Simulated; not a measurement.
**Structure search: one Cd3SnS4 candidate**

Theory: DFT PBE, scalar-relativistic, plane waves, PAW. Cutoff 420 eV, Gaussian smearing, Γ-centred meshes. Cell and atoms relax first on a coarse mesh, the cell is then made exact in the group found at 0.06 to 0.08 Å, and last on a converged mesh; the steps can't lower the symmetry of their start. No spin polarisation.

A trial structure of Cd3SnS4 was built thus: random cell by space group and Wyckoff sites (P-6m2, No. 187). The dimensions are guesses.

```cif
data_structure
_symmetry_space_group_name_H-M 'P-6m2'
_symmetry_Int_Tables_number 187
_cell_length_a 4.7035
_cell_length_b 4.7035
_cell_length_c 10.3754
_cell_angle_alpha 90.000
_cell_angle_beta 90.000
_cell_angle_gamma 120.000
_cell_volume 198.78
loop_
_atom_site_label
_atom_site_type_symbol
_atom_site_symmetry_multiplicity
_atom_site_Wyckoff_symbol
_atom_site_fract_x
_atom_site_fract_y
_atom_site_fract_z
_atom_site_occupancy
Cd1 Cd 2 i 0.66667 0.33333 0.72488 1
Cd2 Cd 1 a 0.00000 0.00000 0.00000 1
Sn1 Sn 1 b 0.00000 0.00000 0.50000 1
S1 S 2 g 0.00000 0.00000 0.20380 1
S2 S 1 e 0.66667 0.33333 0.00000 1
S3 S 1 f 0.66667 0.33333 0.50000 1
```

The zero of energy is the elements' standard structures at the same level; no fitted shifts are applied. The references include grey tin.

Q: Describe the relaxed structure.

A: The symmetry stays P-6m2 (No. 187). The volume per atom grows by 5.0 %, from 24.8 to 26.1 Å³. The shortest distance goes from 2.11 Å (Cd–S) to 2.66 Å (Cd–S and Sn–S). The ratio c/a of the conventional cell changes by a factor of 1.11. Conventional cell: a = 4.614 Å, c = 11.321 Å. Cd on a site of symmetry 3m is surrounded by 5 S at 2.66–2.88 Å; Cd on a site of symmetry -6m2 has 5 S at 2.66–2.78 Å; Sn is surrounded by 3 S at 2.66 Å and 2 S at 2.88 Å; S on a site of symmetry 3m has 4 Cd at 2.66–2.78 Å and 1 Sn at 2.88 Å; S on a site of symmetry -6m2 has 5 Cd at 2.66–2.78 Å; 1 more site not described.

```xyz
8
Lattice="4.6136 0.0000 0.0000 -2.3068 3.9955 0.0000 0.0000 0.0000 11.3209" Properties=species:S:1:pos:R:3 pbc="T T T"
Cd    2.3068    1.3318    8.5363
Cd    2.3068    1.3318    2.7847
Cd    0.0000    0.0000    0.0000
Sn    0.0000    0.0000    5.6605
S     0.0000    0.0000    2.7759
S     0.0000    0.0000    8.5450
S     2.3068    1.3318    0.0000
S     2.3068    1.3318    5.6605
```

Q: Give its energy and gap.

A: The energy over the elements is −0.47 eV/atom and the gap on the 12×12×4 mesh of the 8-atom cell is 0 eV (a metal).

The last run used Gaussian smearing of 0.10 eV. The reference form of S is held partly by dispersion forces, which this level lacks. Symmetry constrained the relaxation, so the result can be a saddle point. Another cell of the same search, in I-42m, lies 47 meV/atom lower, so this cell isn't the stable form at this level.

Run times: 3 of the runs behind this (PBE cell relaxation; inputs of 8 atoms) took 98 s to 8 min of wall time each, on one thread of Intel Xeon at 2.5 GHz (Skylake/Cascade Lake). Launch command: `dft run input.yaml --threads 1 --pin off --max-ram 2560MiB --backend cpu --events-out ev --progress --plain --runs-dir out`. The hosts were shared, and the program was a development build.
